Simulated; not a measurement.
**Levels of theory for AlB3As4 (ordering on zincblende)**

All numbers come from an electronic-structure code. The calculation is non-magnetic, and the structure need not be a phase that has been made.

An ordered 8-atom cell of AlB3As4 on the zincblende lattice (P-43m), relaxed with r2SCAN. The symmetry is P-43m (No. 215, cubic); conventional cell a = 5.038 Å, 15.99 Å³ an atom. B has 4 As at 2.14 Å; As has 3 B at 2.14 Å and 1 Al at 2.32 Å; Al has 4 As at 2.32 Å.

```yaml
crystal:
  lattice:
    - [5.03820, 0.00000, 0.00000]
    - [0.00000, 5.03820, 0.00000]
    - [0.00000, 0.00000, 5.03820]
  atoms:
    - { symbol: B, position: [0.50000, 0.00000, 0.00000] }
    - { symbol: As, position: [0.76592, 0.23408, 0.23408] }
    - { symbol: B, position: [0.00000, 0.50000, 0.00000] }
    - { symbol: As, position: [0.23408, 0.76592, 0.23408] }
    - { symbol: B, position: [0.00000, 0.00000, 0.50000] }
    - { symbol: As, position: [0.23408, 0.23408, 0.76592] }
    - { symbol: Al, position: [0.50000, 0.50000, 0.50000] }
    - { symbol: As, position: [0.76592, 0.76592, 0.76592] }
```

Gaps on the r2SCAN cell, each the least over its mesh and the special points:
```json
{"level": "PBE", "k mesh": "6×6×6", "gap (eV)": "0.90", "kind": "direct", "edges": "Γ", "least direct gap (eV)": "0.90", "rough cost": "30 core-seconds"}
{"level": "PBE+SOC", "k mesh": "6×6×6", "gap (eV)": "0.82", "kind": "direct", "edges": "Γ", "least direct gap (eV)": "0.82", "rough cost": "110 core-seconds"}
{"level": "r2SCAN", "k mesh": "6×6×6", "gap (eV)": "1.12", "kind": "direct", "edges": "Γ", "least direct gap (eV)": "1.12", "rough cost": "30 core-seconds"}
{"level": "HSE06", "k mesh": "4×4×4", "gap (eV)": "1.57", "kind": "direct", "edges": "Γ", "least direct gap (eV)": "1.57", "rough cost": "4 core-minutes"}
{"level": "PBE0", "k mesh": "4×4×4", "gap (eV)": "2.23", "kind": "direct", "edges": "Γ", "least direct gap (eV)": "2.23", "rough cost": "4 core-minutes"}
```
PBE, PBE+SOC: smearing of 0.02 eV; the others have fixed occupations.
Wave cutoffs: 420 eV, 500 eV (r2SCAN).
Costs come from shared machines and give only the order; PBE's includes the band path. The runs had 4 threads of Arm Neoverse V1, on a shared host.

The HSE06 gap is direct at Γ: 1.57 eV. Spin-orbit coupling changes the PBE gap by -0.079 eV, to 0.82 eV; at Γ the threefold valence level splits into a fourfold and a twofold level 0.25 eV apart, the fourfold one on top.

r2SCAN covers 33 % of the step from PBE to HSE06, while HSE06 needs about 8 times r2SCAN's rough cost (on a coarser mesh). For gaps to 0.1 eV, spin-orbit coupling (up to 0.08 eV here) is at the margin. All these functionals give a gap of the same kind, direct.

Only the levels marked +SOC include spin-orbit coupling.
